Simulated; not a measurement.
All numbers below come from an electronic-structure code, DFT PBE, scalar-relativistic, plane waves, PAW. All cells share a 420 eV cutoff and Γ-centred k meshes spaced about 0.3 Å⁻¹ or finer (0.25 for metals, 2π included). No spin polarisation.

Relaxed forms of MgCl₄:

Cell 1. Space group Immm (No. 71), orthorhombic, a = 3.547 Å, b = 8.456 Å, c = 11.957 Å. Mg is surrounded by 4 Cl at 2.42 Å; around Cl on its first site lies 1 Cl at 2.01 Å; around Cl on its second site lie 2 Mg at 2.42 Å.

Cell 2. Space group P1 (No. 1), triclinic, a = 3.743 Å, b = 6.314 Å, c = 13.899 Å, α = 88.9°, β = 88.2°, γ = 89.9°. Around Mg on its first site lie 6 Cl at 2.51–2.54 Å; around Mg on its second site lie 6 Cl at 2.51–2.55 Å; around Cl on its first site lie 3 Mg at 2.51–2.54 Å; Cl on its second site has 3 Mg at 2.52–2.55 Å; 6 more sites not described.

Cell 3. Space group R-3m (No. 166), trigonal, a = 3.751 Å, c = 36.291 Å. Mg has 6 Cl at 2.55 Å; Cl on its first site is surrounded by 3 Mg at 2.55 Å; Cl on its second site is surrounded by 1 Cl at 2.00 Å.

Their energies and Kohn–Sham gaps, in order of energy:

```json
{"row": "a", "ΔE (meV/atom)": "0", "gap on mesh (eV)": "2.37"}
{"row": "b", "ΔE (meV/atom)": "26", "gap on mesh (eV)": "1.94"}
{"row": "c", "ΔE (meV/atom)": "137", "gap on mesh (eV)": "2.17"}
```

Problem. Which row belongs to which cell?

Solution. Row a is cell 2, row b is cell 3, row c is cell 1. Counting Cl atoms around Mg (those within 1.25 times the shortest such distance or 1.15 times the sum of covalent radii, 1.27 where that leaves under three): cell 1 (Immm, 35.9 Å³/atom) has Mg 4 and Cl–Cl pairs (shortest 2.01 Å); cell 2 (P1, 32.8 Å³/atom) has Mg 6 and Cl–Cl pairs (shortest 2.02 Å); cell 3 (R-3m, 29.5 Å³/atom) has Mg 6 and Cl–Cl pairs (shortest 2.00 Å).

Gaps are read on each cell's k mesh and can be smaller between its points; Kohn–Sham gaps at this level usually fall short of measured ones. No dispersion correction is applied, so the spacing and binding between layers, chains or molecules are poorly described (Immm, P1, R-3m), and this can change margins and order among such cells. With atoms moved at random, cell 3 (by 26 meV/atom) fell into a lower structure and cell 2 came back. Cell 1 had no clear such test and can be a saddle point.

Cost: 3 of the runs behind this (PBE cell relaxation; inputs of 5 to 10 atoms) took 49 s to 11 min of wall time each, on one thread of AMD EPYC 9R45 (Zen 5). Launch command: `dft run input.yaml --threads 1 --pin off --max-ram 2560MiB --backend cpu --events-out ev --progress --plain --runs-dir out`. The hosts were shared, so the times are rough. The program was a development build.
